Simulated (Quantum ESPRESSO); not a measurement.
Runs of Quantum ESPRESSO 7.5 on Si3S. It takes space group P-6m2 (No. 187, hexagonal). The conventional cell has a = 2.945 Å, b = 2.945 Å, c = 7.459 Å, α = 90.00°, β = 90.00°, γ = 120.00°. Si (site symmetry 3m) is surrounded by 3 S at 2.26 Å. Si (site symmetry -6m2) is surrounded by 12 Si at 2.82 to 2.94 Å. S (site symmetry -6m2) is surrounded by 6 Si at 2.26 Å. The cell was built by a generator and needn't be a form met in nature.

```tsv
task	level	potentials or basis	cell	k mesh	cutoff (eV)	q mesh	form of the LDA correlation	mesh quality	gap on the mesh (eV)	pressure (GPa)	largest force (eV/Å)
phonon dispersion	PBEsol	PseudoDojo 0.4.1 SR PBEsol standard	relaxed	4 × 4 × 2, shifted	707	2 × 2 × 2	-	coarse	none	0.0	-
phonons	PBEsol	GBRV 1.5 PBEsol	as given	8 × 8 × 4, shifted	612	-	-	not flagged	none	15.4	(a)
phonon dispersion	LDA	PseudoDojo 0.4.1 SR LDA standard	relaxed	4 × 4 × 2, shifted	735	2 × 2 × 2	PW92	coarse	none	0.0	-
phonon dispersion	PBE	PseudoDojo 0.4.1 SR PBE standard	relaxed	4 × 4 × 2, shifted	707	2 × 2 × 2	-	coarse	none	0.0	-
single point	PBEsol	PseudoDojo 0.4.1 SR PBEsol standard	atoms moved at random, drawn with an rms of 0.15 Å	7 × 7 × 3	707	-	-	coarse	none	15.3	3.69
```

Alike in all rows: no spin polarisation; smearing fermi-dirac 0.05 eV.

Fill in the values left out.

(a) 3.89.

Caveats: some runs use coarse meshes; the mesh is thin for the phonons of a metal (some runs); some modes are imaginary (some runs); the layers were relaxed without a dispersion term, so their spacing and the soft interlayer modes are unreliable (some runs); the atoms weren't relaxed first, which shifts the frequencies (some runs); the cell is more than 3 GPa from zero pressure, which shifts response properties (some runs); so large a pressure means that the cell lies far from this level's equilibrium, or that cutoff or potentials fall short (some runs); forces of over 1 eV/Å show positions far from the minimum, so gaps and moduli don't describe the material at rest (some runs).

A gap of «none» marks a metal or a gap under the smearing width.

Time and hardware: 5 timed runs behind this took 2.3 to 45 min of wall time each (median 14 min), on one thread of AMD EPYC (Zen 3) or Intel Xeon at 2.5 GHz (Skylake/Cascade Lake). For example: PBEsol single point (4 atoms), 2.3 min; PBEsol phonon run, 45 min. This isn't a like-for-like benchmark. The hosts were shared, so the times are rough.
